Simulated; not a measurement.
Input

```yaml
crystal:
  lattice:
    - [2.6450988874, 0.0, 0.0]
    - [0.0, 2.6450988874, 0.0]
    - [0.0, 0.0, 2.6450988874]
  atoms:
    - { symbol: Ti, position: [0.0, 0.0, 0.0], spin: 0.173 }
hamiltonian:
  xc: pbe
  pseudopotentials:
    kind: paw
    paw:
      Ti: "pseudopotentials/Ti.paw"
basis:
  ecutwfc: 420
  fft_grid_basis: typed
kpoints:
  mp_grid: { grid: [19, 19, 19], shift: [0, 0, 0] }
magnetization:
  spin_polarized: true
scf:
  occupations: { method: fermi_dirac, width: 0.05 }
output:
  stress: true
```

Terminal output

```
Engine: dft, aarch64-unknown-linux-gnu
Pseudopotentials: kind: paw
Pseudopotential: Ti, paw, valence charge 12, recommended cutoff 420 eV (normal) 
Functional definition: PBE
  parameter kappa = 0.804
  parameter beta = 0.06672455060314922
  exchange = pbe_x(kappa = kappa, mu = beta*pi^2/3)
  correlation = pbe_c(beta = beta)
Crystal: 1 atoms, lattice volume = 18.507 Å³
Basis set: ecut = 420 eV, 365 PW (Γ)
Bands: 11, of which v1, the nominal top of the filled ones, is band 6 counted from 1 (5 counted from 0)
Symmetry: 48 space group operations
Space group: Pm-3m (ITA 221), of the structure as read, at distance tolerance 2.6e-5 Å
Magnetic group: BNS 221.92 (UNI 1594), of the structure as read, at distance tolerance 2.6e-5 Å
k-points: 220 of 6859
Non-local potential: Ti, projectors of the file, l = 0: 3, l = 1: 2, l = 2: 3, l = 3: 1
PAW form: soft (Blöchl's): semilocal exchange-correlation on the pseudo side does not see the compensation charge
PAW one-centre angular grid: Ti, 590 points (default); XC on 64 Gauss nodes
Initial density: superposition of atomic densities (chi_scale 0.1, normalization cell)
Starting moments: Σ|m| = 0.173 μB on 1 of 1 site
Initial wavefunctions: pseudopotential atomic-orbital guess
Functional: x = pbe(κ = 0.804, μ = 0.2195149727645171), c = pbe(β = 0.06672455060314922)
iter 1 solved again at ethr=2.44e-3 eV; its pass at ethr=3.10e-3 eV (dr2=2.93e-1 eV) is discarded
SCF iter   1: F=—  HF=-2498.745387 eV  |F-HF|=—  |Δ(HF+E_count)|=         —  Δρ=2.68e-2 (↑2.68e-2 ↓1.64e-2)  dr2=2.94e-1  dr2_m=7.67e-3  M=0.060 μB ∫|m|=0.060 μB  β_m=0.30  ethr=2.44e-3  ⟨swp⟩=1.0  Hψ=32654  notcnv=0
Mixer restart at iter 1: flushing history
SCF iter   2: F=—  HF=-2498.666301 eV  |F-HF|=—  |Δ(HF+E_count)|=   7.91e-2  Δρ=1.66e-2 (↑1.66e-2 ↓1.05e-2)  dr2=9.50e-2  dr2_m=3.67e-3  M=0.061 μB ∫|m|=0.061 μB  β_m=0.49  ethr=2.44e-3  ⟨swp⟩=2.1  Hψ=6927  notcnv=0
SCF iter   3: F=—  HF=-2498.774187 eV  |F-HF|=—  |Δ(HF+E_count)|=   1.08e-1  Δρ=4.70e-3 (↑4.49e-3 ↓4.70e-3)  dr2=5.97e-3  dr2_m=1.21e-4  M=0.069 μB ∫|m|=0.069 μB  β_m=0.75  ethr=7.92e-4  ⟨swp⟩=2.2  Hψ=8119  notcnv=0
SCF iter   4: F=—  HF=-2498.832420 eV  |F-HF|=—  |Δ(HF+E_count)|=   5.82e-2  Δρ=1.17e-3 (↑1.17e-3 ↓9.84e-4)  dr2=5.27e-4  dr2_m=4.00e-6  M=0.077 μB ∫|m|=0.077 μB  β_m=0.87  ethr=4.97e-5  ⟨swp⟩=2.3  Hψ=10435  notcnv=0  defer=3
SCF iter   5: F=—  HF=-2498.836100 eV  |F-HF|=—  |Δ(HF+E_count)|=   3.68e-3  Δρ=5.49e-4 (↑5.49e-4 ↓2.48e-4)  dr2=3.72e-5  dr2_m=2.25e-5  M=0.087 μB ∫|m|=0.087 μB  β_m=0.94  ethr=4.40e-6  ⟨swp⟩=2.3  Hψ=6859  notcnv=0  defer=3
SCF iter   6: F=—  HF=-2498.836132 eV  |F-HF|=—  |Δ(HF+E_count)|=   3.22e-5  Δρ=4.67e-4 (↑4.67e-4 ↓3.06e-4)  dr2=9.40e-6  dr2_m=2.46e-5  M=0.094 μB ∫|m|=0.094 μB  β_m=0.95  ethr=3.10e-7  ⟨swp⟩=2.8  Hψ=7363  notcnv=0  defer=3
SCF iter   7: F=-2498.836245 eV  HF=-2498.836287 eV  |F-HF|=4.16e-5  |Δ(HF+E_count)|=   1.55e-4  Δρ=5.30e-4 (↑2.28e-4 ↓5.30e-4)  dr2=5.29e-5  dr2_m=1.96e-5  M=0.162 μB ∫|m|=0.162 μB  β_m=0.87  ethr=7.83e-8  ⟨swp⟩=2.5  Hψ=7971  notcnv=0  defer=3
SCF iter   8: F=-2498.836344 eV  HF=-2498.836344 eV  |F-HF|=2.96e-7  |Δ(HF+E_count)|=   5.71e-5  Δρ=7.91e-5 (↑5.07e-5 ↓7.91e-5)  dr2=2.78e-6  dr2_m=2.00e-7  M=0.225 μB ∫|m|=0.225 μB  β_m=0.95  ethr=7.83e-8  ⟨swp⟩=2.6  Hψ=8062  notcnv=0  defer=3
SCF iter   9: F=-2498.836346 eV  HF=-2498.836346 eV  |F-HF|=4.04e-8  |Δ(HF+E_count)|=   2.03e-6  Δρ=5.41e-5 (↑5.41e-5 ↓4.79e-5)  dr2=2.50e-8  dr2_m=4.38e-7  M=0.229 μB ∫|m|=0.229 μB  β_m=0.98  ethr=2.32e-8  ⟨swp⟩=3.0  Hψ=7708  notcnv=0  defer=3
SCF iter  10: F=-2498.836343 eV  HF=-2498.836343 eV  |F-HF|=3.93e-7  |Δ(HF+E_count)|=   2.95e-6  Δρ=1.52e-4 (↑1.52e-4 ↓1.50e-4)  dr2=2.31e-8  dr2_m=3.84e-6  M=0.251 μB ∫|m|=0.251 μB  β_m=0.98  ethr=2.08e-10  ⟨swp⟩=3.0  Hψ=10625  notcnv=0  defer=5
SCF iter  11: F=-2498.836346 eV  HF=-2498.836346 eV  |F-HF|=4.73e-8  |Δ(HF+E_count)|=   3.09e-6  Δρ=6.50e-5 (↑6.50e-5 ↓5.89e-5)  dr2=1.44e-8  dr2_m=6.49e-7  M=0.229 μB ∫|m|=0.229 μB  β_m=0.84  ethr=1.92e-10  ⟨swp⟩=3.1  Hψ=10671  notcnv=0  defer=3
SCF iter  12: F=-2498.836347 eV  HF=-2498.836347 eV  |F-HF|=1.41e-9  |Δ(HF+E_count)|=   9.14e-7  Δρ=6.04e-6 (↑4.81e-6 ↓6.04e-6)  dr2=7.17e-10  dr2_m=4.89e-9  M=0.237 μB ∫|m|=0.237 μB  β_m=0.76  ethr=1.20e-10  ⟨swp⟩=3.7  Hψ=10375  notcnv=0  defer=3
SCF iter  13: F=-2498.836347 eV  HF=-2498.836347 eV  |F-HF|=1.08e-10  |Δ(HF+E_count)|=   2.93e-9  Δρ=2.14e-6 (↑1.97e-6 ↓2.14e-6)  dr2=1.39e-11  dr2_m=7.12e-10  M=0.237 μB ∫|m|=0.237 μB  β_m=0.88  ethr=5.98e-12  ⟨swp⟩=2.0  Hψ=7721  notcnv=0  defer=3
SCF iter  14: F=-2498.836347 eV  HF=-2498.836347 eV  |F-HF|=9.09e-13  |Δ(HF+E_count)|=  5.48e-10  Δρ=2.97e-7 (↑2.47e-7 ↓2.97e-7)  dr2=1.23e-12  dr2_m=1.24e-11  M=0.236 μB ∫|m|=0.236 μB  β_m=0.94  ethr=1.00e-12  ⟨swp⟩=2.0  Hψ=7741  notcnv=0  defer=3
SCF iter  15: F=-2498.836347 eV  HF=-2498.836347 eV  |F-HF|=0.00e0  |Δ(HF+E_count)|=  7.28e-12  Δρ=1.67e-8 (↑1.01e-8 ↓1.67e-8)  dr2=1.06e-14  dr2_m=2.76e-14  M=0.236 μB ∫|m|=0.236 μB  ethr=1.00e-12  ⟨swp⟩=1.0  Hψ=11588  notcnv=0
SCF 1 converged in 15 iterations: F = -2498.836347 eV  dr2 = 1.06e-14
at 2 of the mixer's solves, the last at iteration 7, it left a direction of its history that read negative out of its fit and stepped the other way along it
SCF converged after 15 iterations
Magnetization: 0.2363 μB (6.1182 up, 5.8818 down)
Absolute magnetization: 0.2363 μB (∫|ρ↑−ρ↓|)
Spin contamination: 0.0015 ħ² per cell (⟨S²⟩ above its minimum at these occupations)
Per-site moments (μB) at R_I (Å): [(0.1728966563293, 1.0911032910525)]
Free energy (F): -2498.836347 eV
Harris-Foulkes:  -2498.836347 eV  (|F-HF|=0.00e0)
Internal energy: -2498.817804 eV  (E = F + TS)
E sigma→0 (E₀):  -2498.827076 eV
Entropy (-TS):   -0.018543 eV (-18.543 meV/atom)
Fermi energy:    12.217915 eV
--- Per-component energies (eV) ---
  E_band       = -167.785024
  E_kinetic    = 273.812398
  E_local      = -892.138665  (includes V_loc(G=0)·N_el)
  E_nonlocal   = 10.215273
  E_hartree    = 367.355044
  E_xc         = -97.119974
  E_vxc        = -121.484986  (∫ρ·V_xc dr)
  E_paw        = -1048.833238  (= ΣΔE_a)
  E_vpaw       = -172.899232  (= ΣTr[D̂ρ^β])
  E_aug_tail   = 0.000103  (compensation charges beyond the density's cutoff)
  E_ewald      = -1112.108745
  E_smearing   = -0.018543  (= −TS)
  E_closure    = 0.000000  (closes the sum)
  Σ components = -2498.836347   (vs F -2498.836347, Δ=0.00e0)
--- Stress (GPa, compression-positive) ---
       -0.321749      -0.000000       0.000000
       -0.000000      -0.321749       0.000000
        0.000000       0.000000      -0.321749
  P = ⅓ Tr σ = -0.3217 GPa (-3.217 kbar)
```

Run time: a run of the PBE equation of state behind this needed 2.6 s of wall time on 2 threads of Arm Neoverse V2, with a peak memory of 0.25 GiB. The command was `dft run input.yaml --threads 2 --pin off --max-ram 6144MiB --backend cpu --events-out ev --progress --plain --runs-dir out`. The host was shared, so the time is rough. The program was a development build.
